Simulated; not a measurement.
**ScGaTe3: computed properties**

Method: DFT PBE, scalar-relativistic, plane waves, PAW.

Settings: cutoff 420 eV, Γ-centred mesh 8×8×8 on the computed 5-atom cell, Gaussian smearing of 0.10 eV; no spin polarisation.

The structure is relaxed at this level of theory with its symmetry kept, and needn't be the ground state of this composition.

Space group Pm-3m (No. 221), cubic, a = 5.338 Å. Around Sc lie 12 Te at 3.77 Å; around Ga lie 6 Te at 2.67 Å; Te has 2 Ga at 2.67 Å, 4 Sc at 3.77 Å and 8 Te at 3.77 Å.

| Quantity | Value |
| --- | --- |
| Volume per atom | 205.3 bohr³ |
| Formation energy from the elements' standard states (uncorrected) | +0.094 eV/atom |
| Kohn–Sham band gap | none (metal) |
| Density of states at the Fermi level | 3.2 states/eV per cell |
| Orbital (Löwdin) character within 0.5 eV of the Fermi level | Sc 3d 51 %, Te 5p 36 % |
| Bader charge by site (e) | Sc (1 in the cell) 1.49, Ga (1 in the cell) 0.59, Te (3 in the cell) -0.69 |

Spin-orbit coupling is left out, which matters for the bands of heavy elements.

Another cell of ScGaTe3 relaxed alike, in P4/mmm, lies 0.51 eV/atom lower, so this cell isn't the stable form at this level.

The cell was found from a structure generator's guess, not taken from experiment. Löwdin shares on free-atom orbitals overweight diffuse shells.

Wall-clock times with 5 atoms in the input, where recorded: PBE single point, 2.6 min; PBE cell relaxation (2 runs), 2 to 7 min each. They ran on one thread of Intel Xeon at 2.5 GHz (Skylake/Cascade Lake). The times give a sense of scale, and aren't a controlled comparison. The hosts were shared, and the program was a development build.
